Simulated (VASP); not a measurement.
# MoSe2 (P-3m1) in VASP: a series of runs, part 2 of 2

VASP 6.6.1. The steps go on from the part before.

**3. Single point, PBE+U, collinear spin, ferrimagnetic start**

INCAR reads:

```
SYSTEM = MoSe2
PREC     = Accurate       ! precision mode
ENCUT    = 520            ! plane-wave cutoff, eV
EDIFF    = 1E-6           ! SCF threshold, eV
ISMEAR   = 0              ! smearing method
SIGMA    = 0.05           ! smearing width, eV
LREAL    = .False.        ! projectors in reciprocal space
LASPH    = .True.         ! aspherical terms in the spheres
NELM     = 80             ! most SCF steps
ALGO     = Fast           ! electronic algorithm
ISIF     = 2              ! what is computed and relaxed
LWAVE    = .False.        ! write WAVECAR
LCHARG   = .True.         ! write CHGCAR
ISPIN    = 2              ! spin polarisation
MAGMOM   = 1 -0.5 0 0 0 0 ! initial moments
LORBIT   = 11             ! projections on sites
LMAXMIX  = 4              ! l up to which the mixer works
LDAU     = .True.         ! DFT+U
LDAUTYPE = 2            
LDAUL    = 2 -1           ! shell
LDAUU    = 5 0            ! U, eV
LDAUJ    = 0 0          
LDAUPRINT= 1            
GGA      = PE             ! functional
LELF     = .True.         ! ELF
LVHAR    = .True.       
NBANDS   = 39             ! bands
```

KPOINTS reads:

```
Automatic mesh
0
Gamma
  6 6 2
  0 0 0
```

POSCAR reads:

```
MoSe2
1.0
    3.7492719900      0.0000000000      0.0000000000
   -1.8746360000      3.2469647900      0.0000000000
    0.0000000000      0.0000000000     12.0967077600
Mo Se
2 4
Direct
    0.0000000000      0.0000000000      0.0000000000
    0.0000000000      0.0000000000      0.5000000000
    0.3333333333      0.6666666667      0.1260000000
    0.3333333333      0.6666666667      0.6260000000
    0.6666666667      0.3333333333      0.3740000000
    0.6666666667      0.3333333333      0.8740000000
```

Potentials or basis: VASP PAW PBE potentials, release 64 (Mo_sv, Se).

Run with:

```
$ cat potpaw_PBE.64/Mo_sv/POTCAR potpaw_PBE.64/Se/POTCAR > POTCAR
$ mpirun -np 1 vasp_std > vasp.out
```

OUTCAR:

```text
SYSTEM = MoSe2
   PREC = Accurate
   ENCUT = 520
   EDIFF = 1E-6
   ISMEAR = 0
   LREAL = .False.
   LASPH = .True.
   NELM = 80
   ISIF = 2
   ISPIN = 2
   LORBIT = 11
   GGA = PE

 ion  position               nearest neighbor table
   1  0.000  0.000  0.000-   6 2.65   3 2.65   6 2.65   3 2.65   3 2.65   6 2.65
   2  0.000  0.000  0.500-   5 2.65   4 2.65   5 2.65   4 2.65   4 2.65   5 2.65
   3  0.333  0.667  0.126-   1 2.65   1 2.65   1 2.65
   4  0.333  0.667  0.626-   2 2.65   2 2.65   2 2.65
   5  0.667  0.333  0.374-   2 2.65   2 2.65   2 2.65
   6  0.667  0.333  0.874-   1 2.65   1 2.65   1 2.65

[... 1473 lines left out ...]
 -----------------------------------------------------------------------------------
      0.00000      0.00000      0.00000        -0.000000      0.000000     -0.000000
      0.00000      0.00000      6.04835        -0.000000      0.000000     -0.000000
     -0.00000      2.16464      1.52419        -0.000000      0.000000      0.066770
     -0.00000      2.16464      7.57254        -0.000000      0.000000      0.066253
      1.87464      1.08232      4.52417         0.000000     -0.000000     -0.066253
      1.87464      1.08232     10.57252         0.000000     -0.000000     -0.066770
 -----------------------------------------------------------------------------------
    total drift:                               -0.000000     -0.000000      0.000000

  FREE ENERGIE OF THE ION-ELECTRON SYSTEM (eV)
  ---------------------------------------------------
  free  energy   TOTEN  =       -28.5027170459 eV

  energy  without entropy=      -28.4993755864  energy(sigma->0) =      -28.50104632

 total charge

# of ion       s       p       d       tot
------------------------------------------
    1        2.268   6.131   3.734  12.134
    2        2.268   6.131   3.735  12.134
    3        1.471   2.320   0.032   3.824
    4        1.471   2.320   0.032   3.824
    5        1.471   2.320   0.032   3.824
    6        1.471   2.320   0.032   3.824
--------------------------------------------------
tot         10.421  21.542   7.599  39.562

 magnetization (x)

# of ion       s       p       d       tot
------------------------------------------
    1        0.052   0.021   2.557   2.630
    2       -0.052  -0.021  -2.557  -2.630
    3       -0.003  -0.199   0.009  -0.193
    4        0.003   0.199  -0.009   0.193
    5        0.003   0.199  -0.009   0.193
    6       -0.003  -0.199   0.009  -0.193
--------------------------------------------------
tot         -0.000   0.000   0.000   0.000
```

OSZICAR:

```text
N       E                     dE             d eps       ncg     rms          rms(c)
DAV:   1     0.400209900750E+03    0.40021E+03   -0.25741E+04  2424   0.120E+03
DAV:   2    -0.694168186638E+01   -0.40715E+03   -0.39074E+03  2654   0.308E+02
DAV:   3    -0.291608426308E+02   -0.22219E+02   -0.21778E+02  2736   0.621E+01
[... 15 lines left out ...]
RMM:  19    -0.285026846745E+02   -0.37199E-04   -0.58707E-05  2612   0.350E-02    0.307E-02
RMM:  20    -0.285027097036E+02   -0.25029E-04   -0.22175E-05  2445   0.244E-02    0.149E-02
RMM:  21    -0.285027144153E+02   -0.47117E-05   -0.88567E-06  2340   0.148E-02    0.690E-03
RMM:  22    -0.285027161266E+02   -0.17113E-05   -0.28152E-06  1859   0.795E-03    0.430E-03
RMM:  23    -0.285027170459E+02   -0.91935E-06   -0.13032E-06  1515   0.513E-03
   1 F= -.28502717E+02 E0= -.28501046E+02  d E =-.334146E-02  mag=     0.0011
```

What came out:

```yaml
Free_energy: -28.5027 eV
Pressure: 0.8 GPa
Largest_force: 0.067 eV/Å
Band_gap_on_the_k_mesh: none (metal or under the smearing width)
Net_moment: 0.00 μB per cell
Site_moments: Mo +2.63, -2.63; Se -0.19, +0.19 μB
Valence_electrons_inside_the_program's_atomic_spheres: Mo 12.13; Se 3.82
```

Forces in eV/Å, atoms in the order of the input:
```
Mo   0.000  0.000  0.000
Mo   0.000  0.000  0.000
Se   0.000  0.000  0.067
Se   0.000  0.000  0.066
Se   0.000  0.000 -0.066
Se   0.000  0.000 -0.067
```

Stress tensor (GPa, compression positive):
```
0.99 0.00 0.00
0.00 0.99 0.00
0.00 0.00 0.34
```

Levels at points of the mesh, in eV from the Fermi level:
Spin up:
```tsv
k point	band 24	band 25	band 26	band 27	band 28	band 29
(0.00, 0.00, 0.00)	0.03	0.34	0.34	0.45	2.73	2.73
(0.50, 0.00, 0.00)	-1.26	-0.88	-0.76	-0.68	1.92	3.49
(0.00, 0.00, 0.50)	0.06	0.06	0.30	0.30	2.73	2.73
(0.50, 0.00, 0.50)	-1.13	-1.05	-0.98	-0.66	1.94	3.56
```
Spin down:
```tsv
k point	band 22	band 23	band 24	band 25	band 26	band 27	band 28	band 29	band 30	band 31
(0.00, 0.00, 0.00)	-0.61	0.03	0.03	0.34	0.34	0.45	2.73	2.73	3.18	3.62
(0.50, 0.00, 0.00)	-1.38	-1.32	-1.26	-0.88	-0.76	-0.68	1.93	3.49	3.68	4.04
(0.00, 0.00, 0.50)	-0.50	-0.07	0.06	0.06	0.30	0.30	2.73	2.73	3.23	3.65
(0.50, 0.00, 0.50)	-1.33	-1.21	-1.13	-1.05	-0.98	-0.66	1.94	3.56	3.77	3.99
```

Eigenvalues of the final occupation matrices:
| site | spin | trace | eigenvalues |
| --- | --- | --- | --- |
| site 1 d | 1 | 3.18 | 0.40 0.40 0.73 0.82 0.82 |
| site 1 d | 2 | 0.60 | 0.04 0.05 0.05 0.23 0.23 |
| site 2 d | 1 | 0.60 | 0.04 0.05 0.05 0.23 0.23 |
| site 2 d | 2 | 3.18 | 0.40 0.40 0.73 0.82 0.82 |

Caveat: this functional lacks dispersion, which binds the layers, so the pressure and a relaxed spacing across them are unreliable. The state reached can hang on the start; a lower one may exist.

**4. Single point, PBE+U, collinear spin, random start**

INCAR reads:

```
PREC = Accurate
ENCUT = 520
EDIFF = 1E-6
ISMEAR = 0
SIGMA = 0.05
LREAL = False
LASPH = True
NELM = 60
ALGO = Normal
ISIF = 2
LWAVE = False
LCHARG = False
ISPIN = 2
MAGMOM = 0.56 0 0
LORBIT = 11
LMAXMIX = 4
LDAU = True
LDAUTYPE = 2
LDAUL = 2 -1
LDAUU = 5 0
LDAUJ = 0 0
LDAUPRINT = 1
GGA = PE
```

KPOINTS reads:

```
Automatic mesh
0
Gamma
  6 6 3
```

POSCAR reads:

```
MoSe2
1.0
    3.7492719900      0.0000000000      0.0000000000
   -1.8746360000      3.2469647900      0.0000000000
    0.0000000000      0.0000000000      6.0483538800
Mo Se
1 2
Direct
    0.0000000000      0.0000000000      0.0000000000
    0.3333333333      0.6666666667      0.2520000000
    0.6666666667      0.3333333333      0.7480000000
```

Run with:

```
$ cat potpaw_PBE.64/Mo_sv/POTCAR potpaw_PBE.64/Se/POTCAR > POTCAR
$ mpirun -np 1 vasp_std > vasp.out
```

The run converged. Its results:

```
Free energy                                           : -14.3025 eV
Pressure                                              : 0.5 GPa
Largest force                                         : 0.135 eV/Å
Band gap on the k mesh                                : none (metal or under the smearing width)
Net moment                                            : 2.23 μB per cell
Site moments                                          : Mo +2.64; Se -0.23 μB
Valence electrons inside the program's atomic spheres : Mo 12.14; Se 3.82
```

Forces on the atoms (eV/Å):
```
Mo   0.000  0.000  0.000
Se   0.000  0.000  0.135
Se   0.000  0.000 -0.135
```

Stress tensor (GPa, compression positive):
```
0.79 0.00 0.00
0.00 0.79 0.00
0.00 0.00 0.06
```

Levels at points of the mesh, in eV from the Fermi level:
Spin up:
```tsv
k point	band 12	band 13	band 14	band 15	band 16	band 17
(0.00, 0.00, 0.00)	-1.22	0.46	0.46	0.62	3.52	3.52
(0.50, 0.00, 0.00)	-1.29	-1.18	-1.11	-0.63	3.48	3.97
```
Spin down:
| k point | band 9 | band 10 | band 11 | band 12 | band 13 | band 14 | band 15 | band 16 |
| --- | --- | --- | --- | --- | --- | --- | --- | --- |
| (0.00, 0.00, 0.00) | -2.05 | 0.18 | 0.18 | 0.37 | 2.79 | 2.79 | 3.22 | 4.61 |
| (0.50, 0.00, 0.00) | -2.09 | -2.02 | -1.89 | -1.29 | 2.01 | 4.10 | 4.34 | 5.09 |

Eigenvalues of the final occupation matrices:
```tsv
site	spin	trace	eigenvalues
site 1 d	1	3.19	0.39 0.39 0.79 0.79 0.81
site 1 d	2	0.60	0.04 0.05 0.05 0.23 0.23
```

Caveat: this functional lacks dispersion, which binds the layers, so the pressure and a relaxed spacing across them are unreliable. The state reached can hang on the start; a lower one may exist.

**5. The runs side by side**

```tsv
spin	k mesh	supercell matrix	further INCAR settings	gap on the mesh (eV)	pressure (GPa)	moment (μB)	largest force (eV/Å)
collinear, antiferromagnetic start	5 × 3 × 3	[1, 1, 0, -1, 1, 0, 0, 0, 1]	ALGO = Normal; EDIFF = 1e-06	none	0.2	0.00	0.29
collinear, ferrimagnetic start	6 × 6 × 2	[1, 0, 0, 0, 1, 0, 0, 0, 2]	ALGO = Fast; EDIFF = 1e-06; NBANDS = 39	none	0.8	0.00	0.07
collinear, random start	6 × 6 × 3	-	ALGO = Normal; EDIFF = 1e-06	none	0.5	2.23	0.14
```

Alike in all rows: task single point; level PBE+U; potentials or basis VASP PAW PBE potentials, release 64 (Mo_sv, Se); Mo d U = 5 eV; cell as given; cutoff (eV) 520; smearing gaussian 0.05 eV.

Every run on the cell as given and a fine mesh finds a metal.

Caveats: this functional lacks dispersion, which binds the layers, so the pressure and a relaxed spacing across them are unreliable.

Total energies depend on the potentials used, so only differences within one code and one set of settings carry meaning.
